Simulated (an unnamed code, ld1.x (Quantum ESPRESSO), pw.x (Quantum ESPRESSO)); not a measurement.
**What a changed setting does to a pw.x run (fcc Co)**

Potential: PAW, ld1.x (Quantum ESPRESSO) 7.5, PBE; core [Ne], reference 3s2 3p6 3d7 4s2 4p0; waves: 3s (bound): rcut 1.05, rcutus 1.15 bohr; 4s (bound): rcut 1.05, rcutus 1.15 bohr; 3p (bound): rcut 1.15, rcutus 1.55 bohr; 4p (bound, empty): rcut 1.15, rcutus 1.55 bohr; 3d (bound): rcut 1.20, rcutus 1.60 bohr; 3d channel at 0.6 Ry: rcut 1.20, rcutus 1.60 bohr; local part: all-electron potential smoothed inside 1.50 bohr (lloc = -1); core correction: a·sin(br)/r model core inside 1.30 bohr; augmentation: PSQ, inside the norm-conserving radii.

The reference run (k-mesh 16³, cutoffs 110/880 Ry, Fermi–Dirac 0.01 Ry, mixing_beta 0.4, conv_thr 1e-9, no spin) gives -1.56 GPa at 10.382 Å³/atom, where all-electron LAPW gives -0.50 GPa. This run, with its own iteration cap, changes ecutrho/ecutwfc to 1, a wrong or extreme entry chosen on purpose.

```
&control
  calculation='scf', prefix='x', pseudo_dir='./', outdir='./tmp', tstress=.true., disk_io='none'
/
&system
  ibrav=0, nat=1, ntyp=1, ecutwfc=110, ecutrho=110, nbnd=17,
  occupations='smearing', smearing='fd', degauss=0.01
/
&electrons
  conv_thr=1e-09, mixing_beta=0.4, electron_maxstep=70
/
ATOMIC_SPECIES
Co 1.0 Co.UPF
CELL_PARAMETERS angstrom
  0.00000000 1.73147813 1.73147813
  1.73147813 0.00000000 1.73147813
  1.73147813 1.73147813 0.00000000
ATOMIC_POSITIONS crystal
Co 0.0000 0.0000 0.0000
K_POINTS automatic
16 16 16 0 0 0
```

```bash
pw.x < Co.scf.in > Co.scf.out
```

Question: How does the run end?

Answer: It stops with "set_cutoff: ecutrho <= ecutwfc?!?".

```
Error in routine set_cutoff (1):
     ecutrho <= ecutwfc?!?
```

The run took about 0.1 s on one core of a shared host (Neoverse-V2, 96 threads, 742 GiB, load 29).
